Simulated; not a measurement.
**Two runs on TiI2**

The cell is built from the fluorite type as a first guess.

First run: DFT, PBE, PAW with the program's default frozen-core files, scalar-relativistic.

Command: `dft run input.yaml --threads 1 --pin off --max-ram 3072MiB --backend cpu --events-out ev --progress --plain --runs-dir out` The run took 52 s on 1 thread of Arm Neoverse V2, with other jobs on the host.

```yaml
crystal:
  lattice:
    - [0.0, 3.1482606976, 3.1482606976]
    - [3.1482606976, 0.0, 3.1482606976]
    - [3.1482606976, 3.1482606976, 0.0]
  atoms:
    - { symbol: Ti, position: [0.0, 0.0, 0.0] }
    - { symbol: I, position: [0.25, 0.25, 0.25] }
    - { symbol: I, position: [0.75, 0.75, 0.75] }
kpoints:
  mp_grid: { grid: [10, 10, 10] }
scf:
  occupations: { method: fermi_dirac, width: 0.03 }
hamiltonian:
  xc: pbe
  pseudopotentials: { kind: paw }
output:
  forces: true
  stress: true
relax:
  f_tol: 0.005
  max_steps: 80
  cell: {}
```

Result: converged; relaxed volume 30.023 Å³/atom; 70 SCF iterations in all.

Spin–orbit coupling is left out, though it moves levels of the heavy atoms by tenths of an eV or more.

The input is then changed:

```diff
@@ -11,8 +11,8 @@
   mp_grid: { grid: [10, 10, 10] }
 scf:
-  occupations: { method: fermi_dirac, width: 0.03 }
+  occupations: { method: cold, width: 0.2 }
 hamiltonian:
   xc: pbe
-  pseudopotentials: { kind: paw }
+  pseudopotentials: { kind: paw, source: jth }
 output:
   forces: true
```

(1) What does the second run give?

## Answers

(1) It converged; relaxed volume 30.241 Å³/atom; 41 SCF iterations in all.
